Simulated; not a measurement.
**Si(111) with SiHCl2 on 25 % of the top atoms and H on the rest: bands and core levels**

Wanted: the XPS lines and the band structure of Si(111) with SiHCl2 on 25 % of the top atoms and H on the rest.

Calculated with an electronic-structure code; DFT, PBE, plane-wave PAW, scalar-relativistic; PAW set soft_1.

**1. The structure**

The cell holds 35 atoms: 2 Cl, 8 H and 25 Si. Cell: a = 7.679 Å, b = 7.679 Å, c = 25.368 Å, α = 90.0°, β = 90.0°, γ = 60.0°. It derives from Si. How the cell was made: terminated face; group: SiHCl2; share of top atoms: 0.25; rest: H; oxygen in back bonds: 0; lower face: H. Regions: ad, 7 atoms (1 Si, 2 Cl and 4 H); L1, 4 atoms (4 Si); L2, 4 atoms (4 Si); L3, 4 atoms (4 Si); mid, 4 atoms (4 Si); rest, 12 atoms (8 Si and 4 H). Vacuum lies along c.

**2. Relaxing the atoms**

The cut or typed positions aren't at rest, and spectra shift with geometry, so the relaxation comes first. 12 atoms are held to stand for the bulk. A dipole correction cancels the field between unlike faces.

Contents of input.yaml:

```yaml
crystal:
  lattice:
    - [7.6791796437, 0.0, 0.0]
    - [3.8395898218, 6.6503646517, 0.0]
    - [0.0, 0.0, 25.3684769138]
  atoms:
    - { symbol: Cl, position: [5.7425e-05, 0.251710412, 0.724066998] }
    - { symbol: Cl, position: [0.748232874, 5.6001e-05, 0.724066998] }
    - { symbol: H, position: [0.18295153, 0.817008802, 0.716694068] }
    - { symbol: Si, position: [0.0, 0.0, 0.697076808] }
    - { symbol: H, position: [0.5, 0.0, 0.665541608] }
    - { symbol: H, position: [0.0, 0.5, 0.665541608] }
    - { symbol: H, position: [0.5, 0.5, 0.665541608] }
    - { symbol: Si, position: [0.0, 0.0, 0.611537577] }
    - { symbol: Si, position: [0.5, 0.0, 0.611537577] }
    - { symbol: Si, position: [0.0, 0.5, 0.611537577] }
    - { symbol: Si, position: [0.5, 0.5, 0.611537577] }
    - { symbol: Si, position: [0.833333333, 0.333333333, 0.580642818] }
    - { symbol: Si, position: [0.333333333, 0.333333333, 0.580642818] }
    - { symbol: Si, position: [0.833333333, 0.833333333, 0.580642818] }
    - { symbol: Si, position: [0.333333333, 0.833333333, 0.580642818] }
    - { symbol: Si, position: [0.833333333, 0.333333333, 0.48795854] }
    - { symbol: Si, position: [0.333333333, 0.333333333, 0.48795854] }
    - { symbol: Si, position: [0.833333333, 0.833333333, 0.48795854] }
    - { symbol: Si, position: [0.333333333, 0.833333333, 0.48795854] }
    - { symbol: Si, position: [0.166666667, 0.166666667, 0.45706378] }
    - { symbol: Si, position: [0.666666667, 0.166666667, 0.45706378] }
    - { symbol: Si, position: [0.166666667, 0.666666667, 0.45706378] }
    - { symbol: Si, position: [0.666666667, 0.666666667, 0.45706378] }
    - { symbol: Si, position: [0.166666667, 0.166666667, 0.364379502] }
    - { symbol: Si, position: [0.666666667, 0.166666667, 0.364379502] }
    - { symbol: Si, position: [0.166666667, 0.666666667, 0.364379502] }
    - { symbol: Si, position: [0.666666667, 0.666666667, 0.364379502] }
    - { symbol: Si, position: [0.0, 0.0, 0.333484743] }
    - { symbol: Si, position: [0.5, 0.0, 0.333484743] }
    - { symbol: Si, position: [0.0, 0.5, 0.333484743] }
    - { symbol: Si, position: [0.5, 0.5, 0.333484743] }
    - { symbol: H, position: [0.0, 0.0, 0.275933002] }
    - { symbol: H, position: [0.5, 0.0, 0.275933002] }
    - { symbol: H, position: [0.0, 0.5, 0.275933002] }
    - { symbol: H, position: [0.5, 0.5, 0.275933002] }
kpoints:
  mp_grid: { grid: [3, 3, 1] }
scf:
  occupations: { method: fermi_dirac, width: 0.02 }
  n_extra_bands: 25
hamiltonian:
  xc: pbe
  pseudopotentials: { kind: paw, paw: { folder: soft_1 } }
output:
  forces: true
  write_potential: true
  volumetric_format: []
efield:
  axis: 3
  dipole_correction: true
relax:
  f_tol: 0.03
  max_steps: 70
  constraints: [{ sites: [23, 24, 25, 26, 27, 28, 29, 30, 31, 32, 33, 34] }]
```

Command:

```sh
dft run input.yaml --threads 8 --pin off --max-ram 22528MiB --backend cpu --events-out ev --progress --plain --runs-dir out
```

Numbers of over 12 decimals in the logs are rounded to 6 here.

The program printed:

```text
scf.n_extra_bands = 25 over 61 filled bands (N_el = 122.0): the run solves 86 bands
Engine: dft, x86_64-unknown-linux-gnu
Pseudopotentials: kind: paw
Pseudopotential: Cl, paw, valence charge 7, recommended cutoff 420 eV (normal), soft_1/Cl.paw
Pseudopotential: H, paw, valence charge 1, recommended cutoff 420 eV (normal), soft_1/H.paw
Pseudopotential: Si, paw, valence charge 4, recommended cutoff 420 eV (normal), soft_1/Si.paw
Functional definition: PBE
  parameter kappa = 0.804
  parameter beta = 0.066725
  exchange = pbe_x(kappa = kappa, mu = beta*pi^2/3)
  correlation = pbe_c(beta = beta)
Crystal: 35 atoms, lattice volume = 1295.551 Å³
Basis set: ecut = 420 eV, 25279 PW (Γ), exchange–correlation on 108×108×360 points (8 copies of the dense FFT grid, shifted against one another)
Bands: 86, of which v1, the nominal top of the filled ones, is band 61 counted from 1 (60 counted from 0)
Symmetry: 1 space group operations
Space group: P1 (ITA 1), of the structure as read, at distance tolerance 1.1e-4 Å
k-points: 5 of 9 (time reversal used)
Non-local potential: Cl, projectors of the file, l = 0: 2, l = 1: 2, l = 2: 1
Non-local potential: H, projectors of the file, l = 0: 2, l = 1: 1
Non-local potential: Si, projectors of the file, l = 0: 2, l = 1: 2, l = 2: 1
PAW form: soft (Blöchl's): semilocal exchange-correlation on the pseudo side does not see the compensation charge
PAW one-centre angular grid: Cl, 110 points (default); XC on 64 Gauss nodes
PAW one-centre angular grid: H, 110 points (default); XC on 64 Gauss nodes
PAW one-centre angular grid: Si, 110 points (default); XC on 64 Gauss nodes
Initial density: superposition of atomic densities (neutral atoms: chi_scale 0, normalization atom)
Initial wavefunctions: pseudopotential atomic-orbital guess
Functional: x = pbe(κ = 0.804, μ = 0.219515), c = pbe(β = 0.066725)
SCF iter   1: F=—  HF=-18187.841953 eV  |F-HF|=—  |Δ(HF+E_count)|=         —  Δρ=4.05e-2  dr2=1.86e1  ethr=3.10e-3  p=0.000 e·Å  D=4.61e-7 V/Å  ΔV_dip=-0.00 eV  dr2_dipole=8.42e-4  V_vac-E_F(+/−)=6.33/6.33 eV  ⟨swp⟩=9.4  Hψ=2860  notcnv=0  defer=16
efield: sawtooth ramp at fractional position 0.9500 (placed from the atoms, in the widest stretch of the axis that holds none; the zero of the levels goes with the place), width 0.1000; the density the first Hamiltonian is built on has a dipole p = 0.000 e·Å; the dipole correction subtracts the counter field D = 4.61e-7 V/Å, which shifts the + side's vacuum level by -0.00 eV against the − side's; the planar-averaged density in the ramp window peaks in size at 2.7e-6 e/Å³
preconditioner: auto → Resta (q_TF=auto, 1.840 Å⁻¹)  ε∞=2.8  [insulator: Δε(μ)=1.436 eV  Ē_g=8.313 eV  σ=0.020 eV  W_gap=1.00  n_scr=134 (ndim 8)  ℏωp=11.3 eV  f_vac=0.461  D(μ)=0.00/eV (n_scr^D=0)  ε∞_Penn≈2.8  vacuum switching on, ρ_ref=5.0e-3 e/Å³]
SCF iter   2: F=—  HF=-18183.649629 eV  |F-HF|=—  |Δ(HF+E_count)|=    4.19e0  Δρ=1.99e-2  dr2=4.97e0  ethr=3.10e-3  p=0.008 e·Å  D=1.14e-3 V/Å  ΔV_dip=-0.03 eV  dr2_dipole=8.68e-5  V_vac-E_F(+/−)=5.61/5.64 eV  ⟨swp⟩=3.0  Hψ=776  notcnv=0  defer=94
SCF iter   3: F=—  HF=-18182.368698 eV  |F-HF|=—  |Δ(HF+E_count)|=    1.28e0  Δρ=2.27e-3  dr2=3.28e-1  ethr=3.10e-3  p=-0.029 e·Å  D=-4.05e-3 V/Å  ΔV_dip=0.10 eV  dr2_dipole=3.21e-3  V_vac-E_F(+/−)=4.29/4.19 eV  ⟨swp⟩=4.0  Hψ=728  notcnv=0  defer=94
SCF iter   4: F=—  HF=-18182.347044 eV  |F-HF|=—  |Δ(HF+E_count)|=   2.17e-2  Δρ=1.19e-3  dr2=3.47e-2  ethr=2.69e-4  p=-0.069 e·Å  D=-9.60e-3 V/Å  ΔV_dip=0.24 eV  dr2_dipole=4.45e-4  V_vac-E_F(+/−)=4.57/4.32 eV  ⟨swp⟩=4.4  Hψ=726  notcnv=0  defer=91
SCF iter   5: F=—  HF=-18182.357224 eV  |F-HF|=—  |Δ(HF+E_count)|=   1.02e-2  Δρ=3.50e-4  dr2=7.85e-3  ethr=2.84e-5  p=-0.054 e·Å  D=-7.48e-3 V/Å  ΔV_dip=0.19 eV  dr2_dipole=3.57e-3  V_vac-E_F(+/−)=4.44/4.25 eV  ⟨swp⟩=4.0  Hψ=616  notcnv=0  defer=91
SCF iter   6: F=—  HF=-18182.357247 eV  |F-HF|=—  |Δ(HF+E_count)|=   2.37e-5  Δρ=1.70e-4  dr2=2.29e-3  ethr=6.43e-6  p=-0.092 e·Å  D=-1.29e-2 V/Å  ΔV_dip=0.33 eV  dr2_dipole=8.71e-4  V_vac-E_F(+/−)=4.48/4.16 eV  ⟨swp⟩=4.0  Hψ=721  notcnv=0  defer=91
SCF iter   7: F=—  HF=-18182.357129 eV  |F-HF|=—  |Δ(HF+E_count)|=   1.18e-4  Δρ=6.21e-5  dr2=1.54e-4  ethr=1.88e-6  p=-0.084 e·Å  D=-1.18e-2 V/Å  ΔV_dip=0.30 eV  dr2_dipole=3.84e-5  V_vac-E_F(+/−)=4.47/4.17 eV  ⟨swp⟩=1.8  Hψ=436  notcnv=0  defer=91
SCF iter   8: F=-18182.357164 eV  HF=-18182.357165 eV  |F-HF|=1.28e-6  |Δ(HF+E_count)|=   3.62e-5  Δρ=1.75e-5  dr2=8.39e-6  ethr=1.84e-8  p=-0.083 e·Å  D=-1.16e-2 V/Å  ΔV_dip=0.29 eV  dr2_dipole=1.79e-6  V_vac-E_F(+/−)=4.46/4.17 eV  ⟨swp⟩=12.2  Hψ=3976  notcnv=0
SCF 1 converged in 8 iterations: F = -18182.357164 eV  dr2 = 8.39e-6
  greatest PAW one-centre occupation: 0.907 electrons in one spin orbital (limit 2), on the Cl atom at site 0 (counted from 0), in its partial waves of l = 0
relax step   1: F+E_penalty+E_count = -18182.35716391 eV  Δ(F+E_penalty+E_count) = +0.000e0 eV  max|allowed force component| = 2.893e0 eV/Å  Δτ_max = 0.0000 Å  (8 SCF iters, dr2 threshold 2.25e-5 eV, accepted)
Initial density: handed on by an earlier stage of this run
Initial wavefunctions: those handed on with the density
iter 1 solved again at ethr=1.98e-4 eV; its pass at ethr=3.10e-3 eV (dr2=2.42e-1 eV) is discarded
SCF iter   1: F=—  HF=-18183.163005 eV  |F-HF|=—  |Δ(HF+E_count)|=         —  Δρ=4.55e-3  dr2=2.46e-1  ethr=1.98e-4  p=-0.083 e·Å  D=-1.16e-2 V/Å  ΔV_dip=0.29 eV  dr2_dipole=5.47e-4  V_vac-E_F(+/−)=4.48/4.19 eV  ⟨swp⟩=2.8  Hψ=1559  notcnv=0  defer=86
efield: sawtooth ramp at fractional position 0.9500 (handed on by an earlier solve), width 0.1000; the density the first Hamiltonian is built on has a dipole p = -0.083 e·Å; the dipole correction subtracts the counter field D = -1.16e-2 V/Å, which shifts the + side's vacuum level by +0.29 eV against the − side's; the planar-averaged density in the ramp window peaks in size at 3.5e-6 e/Å³
preconditioner: auto → Resta (q_TF=auto, 1.840 Å⁻¹)  ε∞=3.0  [insulator: Δε(μ)=1.082 eV  Ē_g=7.960 eV  σ=0.020 eV  W_gap=1.00  n_scr=134 (ndim 8)  ℏωp=11.2 eV  f_vac=0.481  D(μ)=0.00/eV (n_scr^D=0)  ε∞_Penn≈3.0  vacuum switching on, ρ_ref=4.6e-3 e/Å³]
SCF iter   2: F=—  HF=-18183.110556 eV  |F-HF|=—  |Δ(HF+E_count)|=   5.24e-2  Δρ=2.11e-3  dr2=4.31e-2  ethr=1.98e-4  p=-0.111 e·Å  D=-1.55e-2 V/Å  ΔV_dip=0.39 eV  dr2_dipole=5.06e-3  V_vac-E_F(+/−)=4.61/4.21 eV  ⟨swp⟩=3.0  Hψ=595  notcnv=0  defer=86
[...]
SCF iter   6: F=—  HF=-18183.368054 eV  |F-HF|=—  |Δ(HF+E_count)|=   1.51e-8  Δρ=2.47e-6  dr2=1.31e-7  ethr=8.17e-10  p=-0.175 e·Å  D=-2.45e-2 V/Å  ΔV_dip=0.62 eV  dr2_dipole=4.92e-9  V_vac-E_F(+/−)=4.75/4.13 eV  ⟨swp⟩=2.0  Hψ=625  notcnv=0  defer=95
SCF iter   7: F=-18183.368054 eV  HF=-18183.368054 eV  |F-HF|=3.27e-9  |Δ(HF+E_count)|=   9.54e-9  Δρ=7.64e-7  dr2=1.61e-8  ethr=8.20e-11  p=-0.175 e·Å  D=-2.45e-2 V/Å  ΔV_dip=0.62 eV  dr2_dipole=1.55e-10  V_vac-E_F(+/−)=4.75/4.13 eV  ⟨swp⟩=10.4  Hψ=3030  notcnv=0
SCF 18 converged in 7 iterations: F = -18183.368054 eV  dr2 = 1.61e-8
relax step  18: F+E_penalty+E_count = -18183.36805422 eV  Δ(F+E_penalty+E_count) = -8.701e-5 eV  max|allowed force component| = 2.163e-2 eV/Å  Δτ_max = 0.0409 Å  (7 SCF iters, accepted)
NSCF: frozen V_eff on 5 k-points
the band table was solved once a step of the walk had ended and its energy, with any forces and stress, was formed, with the checks that follow a solve (3198 applications of the Hamiltonian). They found nothing against the state; the energy, forces and stress were not computed again (output.eigenvalues in the input reference)
WARN: The output density's exchange-correlation potential varies sharply where the density is thin. Do not read a vacuum level from v_tot or v_xc, or from such a field of the output density. On a cell that repeats whose density bears no net charge and no dipole along the vacuum's axis use v_es (v_loc + v_h of the components); under efield.dipole_correction with no amplitude use v_es + v_field, which holds any externa [...]
SCF converged after 7 iterations
Free energy (F): -18183.368054 eV
Harris-Foulkes:  -18183.368054 eV  (|F-HF|=3.27e-9)
Internal energy: -18183.368054 eV  (E = F + TS)
E sigma→0 (E₀):  -18183.368054 eV
Fermi energy:    0.300380 eV
Dipole field:    D = -0.024494 V/Å  (p = -0.175368 e·Å, saw-weighted, corrected)
Work function:   Φ+ = 4.7498 eV   Φ− = 4.1285 eV
Levels:          The Fermi level and band energies are counted from a zero that moves with the ramp; work functions are not
--- Per-component energies (eV) ---
  E_band       = -667.430783
  E_kinetic    = 1427.831720
  E_local      = -30975.080156  (includes V_loc(G=0)·N_el)
  E_nonlocal   = 637.166742
  E_hartree    = 14903.700446
  E_xc         = -1693.615229
  E_vxc        = -1512.809198  (∫ρ·V_xc dr)
  E_paw        = -14113.551475  (= ΣΔE_a)
  E_vpaw       = -52.840748  (= ΣTr[D̂ρ^β])
  E_aug_tail   = -0.006772  (compensation charges beyond the density's cutoff)
  E_efield     = 0.002148  (sawtooth field / dipole correction)
  E_vefield    = 0.916687  (∫n·V_field dr)
  E_ewald      = 11630.184521
  E_smearing   = -0.000000  (= −TS)
  E_closure    = -0.000000  (closes the sum)
  Σ components = -18183.368054   (vs F -18183.368054, Δ=0.00e0)
--- Forces (eV/Å), atoms counted from 1 ---
  atom   1  Cl    -0.02162596    -0.01635942    -0.01261486
  atom   2  Cl     0.01298718    -0.01066585    -0.00383661
  atom   3  H      0.00001001     0.00867227    -0.00213565
  atom   4  Si     0.00548284     0.01974297     0.01965890
  atom   5  H     -0.00256410     0.00068773    -0.00022442
  atom   6  H     -0.00041244    -0.00035480    -0.00363314
  atom   7  H      0.00053757     0.00007578    -0.00311943
  atom   8  Si     0.00316191    -0.00522038    -0.00103467
  atom   9  Si    -0.00036897     0.00120060     0.00194062
  atom  10  Si     0.00243331     0.00019589     0.00368344
  atom  11  Si    -0.00138463     0.00174556     0.00172955
  atom  12  Si    -0.00022761     0.00268563     0.00525322
  atom  13  Si    -0.00018076     0.00050642    -0.00258702
  atom  14  Si    -0.00062476    -0.00111500    -0.00285392
  atom  15  Si     0.00091655    -0.00203528    -0.00033385
  atom  16  Si     0.00094691    -0.00243384    -0.00099608
  atom  17  Si    -0.00020414    -0.00092386     0.00071353
  atom  18  Si     0.00068766     0.00160499     0.00108228
  atom  19  Si     0.00009128     0.00161746     0.00000470
  atom  20  Si     0.00074865     0.00007684    -0.00101709
  atom  21  Si    -0.00087067    -0.00055134    -0.00081964
  atom  22  Si    -0.00066855    -0.00041806    -0.00001093
  atom  23  Si     0.00059316     0.00050852     0.00161405
  atom  24  Si    -0.01002161     0.01499904    -0.07152196
  atom  25  Si     0.01003181     0.01524397    -0.07216318
  atom  26  Si     0.00035968    -0.01251309    -0.11749241
  atom  27  Si     0.00018172    -0.01692862    -0.03449171
  atom  28  Si     0.00002539    -0.00165524     0.84976674
  atom  29  Si     0.00000170     0.00456237     0.86290138
  atom  30  Si     0.00782989    -0.00151679     0.83994621
  atom  31  Si    -0.00801788    -0.00153508     0.83973245
  atom  32  H     -0.00001697    -0.00006727    -0.77363210
  atom  33  H      0.00000745    -0.00210154    -0.77282225
  atom  34  H     -0.00341858     0.00114286    -0.77532808
  atom  35  H      0.00356827     0.00115773    -0.77534960
  max |Σ_I F_I| component: 3.12e-5 eV/Å
--- Band table (eV; the first three rows and the last of 5) ---
  k-point 0: bands = [... 57 lower, -0.7097, -0.7089, -0.2641, -0.2627, 0.8691, 0.8715, 0.8772, 1.3592, ... 21 higher]
  k-point 1: bands = [... 57 lower, -1.3753, -1.3035, -1.2089, -0.6639, 1.0090, 1.6327, 1.6701, 1.7014, ... 21 higher]
  k-point 2: bands = [... 57 lower, -1.3735, -1.3032, -1.2065, -0.6627, 1.0128, 1.6226, 1.6787, 1.6920, ... 21 higher]
  k-point 4: bands = [... 57 lower, -2.1751, -1.4332, -1.3935, -1.3076, 2.0953, 2.1340, 2.1483, 2.3465, ... 21 higher]
--- Relaxed structure (18 steps of the walk, 18 accepted, 0 SCFs on fresh bases) ---
  F+E_penalty+E_count = -18183.36805422 eV   max|allowed force component| = 2.163e-2 eV/Å
  atoms:
    - { symbol: Cl, position: [0.163984, 0.105314, 0.740979] }
    - { symbol: Cl, position: [0.731624, 0.103479, 0.740923] }
    - { symbol: H, position: [0.122370, 0.757476, 0.724223] }
    - { symbol: Si, position: [0.014557, -0.028301, 0.707017] }
    - { symbol: H, position: [0.503890, -0.00735335, 0.670542] }
    - { symbol: H, position: [-0.00150667, 0.505128, 0.671784] }
    - { symbol: H, position: [0.496499, 0.504926, 0.671795] }
    - { symbol: Si, position: [-0.000308847, 0.000720865, 0.613898] }
    - { symbol: Si, position: [0.500836, -0.00157913, 0.611644] }
    - { symbol: Si, position: [0.000242557, 0.501291, 0.612612] }
    - { symbol: Si, position: [0.498517, 0.501230, 0.612623] }
    - { symbol: Si, position: [0.832745, 0.334545, 0.582924] }
    - { symbol: Si, position: [0.333563, 0.332890, 0.582215] }
    - { symbol: Si, position: [0.834074, 0.833672, 0.581616] }
    - { symbol: Si, position: [0.332347, 0.833645, 0.581616] }
    - { symbol: Si, position: [0.833595, 0.332784, 0.489467] }
    - { symbol: Si, position: [0.333321, 0.333361, 0.489077] }
    - { symbol: Si, position: [0.834077, 0.833577, 0.488631] }
    - { symbol: Si, position: [0.332382, 0.833572, 0.488636] }
    - { symbol: Si, position: [0.166403, 0.167043, 0.457456] }
    - { symbol: Si, position: [0.666546, 0.167046, 0.457453] }
    - { symbol: Si, position: [0.166963, 0.666116, 0.457212] }
    - { symbol: Si, position: [0.666792, 0.666427, 0.457685] }
    - { symbol: Si, position: [0.166666667, 0.166666667, 0.364379502] }
    - { symbol: Si, position: [0.666667, 0.166666667, 0.364379502] }
    - { symbol: Si, position: [0.166667, 0.666666667, 0.364379502] }
    - { symbol: Si, position: [0.666667, 0.666666667, 0.364379502] }
    - { symbol: Si, position: [0.0, 0.0, 0.333485] }
    - { symbol: Si, position: [0.500000, 0.0, 0.333485] }
    - { symbol: Si, position: [-2.7755575615628914e-17, 0.5, 0.333485] }
    - { symbol: Si, position: [0.500000, 0.5, 0.333485] }
    - { symbol: H, position: [0.0, 0.0, 0.275933002] }
    - { symbol: H, position: [0.500000, 0.0, 0.275933002] }
    - { symbol: H, position: [-2.7755575615628914e-17, 0.5, 0.275933002] }
    - { symbol: H, position: [0.500000, 0.5, 0.275933002] }
```

Wall time 96 s (8 threads of INTEL XEON PLATINUM 8581C at 2.10GHz (Emerald Rapids), shared host); peak memory 2.8 GiB.

The steps of the relaxation:

| step | energy less that of the first step (eV) | largest force component (eV/Å) |
| --- | --- | --- |
| 1 | 0.0000 | 2.8934 |
| 2 | -0.7459 | 1.1155 |
| 3 | -0.9442 | 0.2884 |
| 4 | -0.9703 | 0.1645 |
| 5 | -0.9814 | 0.1139 |
| 6 | -0.9867 | 0.1019 |
| 7 | -0.9889 | 0.0492 |
| 8 | -0.9916 | 0.0275 |
| 9 | -0.9962 | 0.1205 |
| 10 | -0.9984 | 0.1744 |
| 11 | -1.0015 | 0.1785 |
| 12 | -1.0053 | 0.1463 |
| 13 | -1.0069 | 0.1643 |
| 14 | -1.0091 | 0.1039 |
| 15 | -1.0105 | 0.0203 |
| 16 | -1.0105 | 0.0202 |
| 17 | -1.0108 | 0.0152 |
| 18 | -1.0109 | 0.0216 |

The atoms that moved most (Å):

| atom | dx | dy | dz | length |
| --- | --- | --- | --- | --- |
| Cl1 | 0.697 | -0.974 | 0.429 | 1.272 |
| Cl2 | 0.270 | 0.688 | 0.428 | 0.854 |
| H3 | -0.694 | -0.396 | 0.191 | 0.821 |
| Si4 | 0.003 | -0.188 | 0.252 | 0.315 |
| H6 | 0.008 | 0.034 | 0.158 | 0.162 |
| H7 | -0.008 | 0.033 | 0.159 | 0.162 |
| H5 | 0.002 | -0.049 | 0.127 | 0.136 |
| Si8 | 0.000 | 0.005 | 0.060 | 0.060 |

This step gave:

- free energy: -18183.3681 eV
- Fermi energy: 0.3004 eV
- symmetry operations: 1
- gap on the k-mesh: 1.132 eV
- ionisation potential, upper face: 5.313 eV
- upper vacuum level less the lowest empty level (Kohn–Sham affinity): 4.181 eV
- ionisation potential, lower face: 4.691 eV

The relaxation ends 29 meV an atom lower, with a largest force component of 0.022 eV/Å on the free atoms.

[end of part 1 of 3]

[Logs are printed without paths, hosts, clocks, repeated set-up lines and the standing remarks that a program may print on its own settings, such as how far it seeks lower states.]

[Hosts, paths, dates, database ids (printed as entryN), source tags and the programs' standing remarks are cut or masked in the printed files.]

[Maps of the electrostatic potential energy from the program leave out the sawtooth potential of an applied field or a dipole correction, so their vacuum need not be flat; work functions include it.]
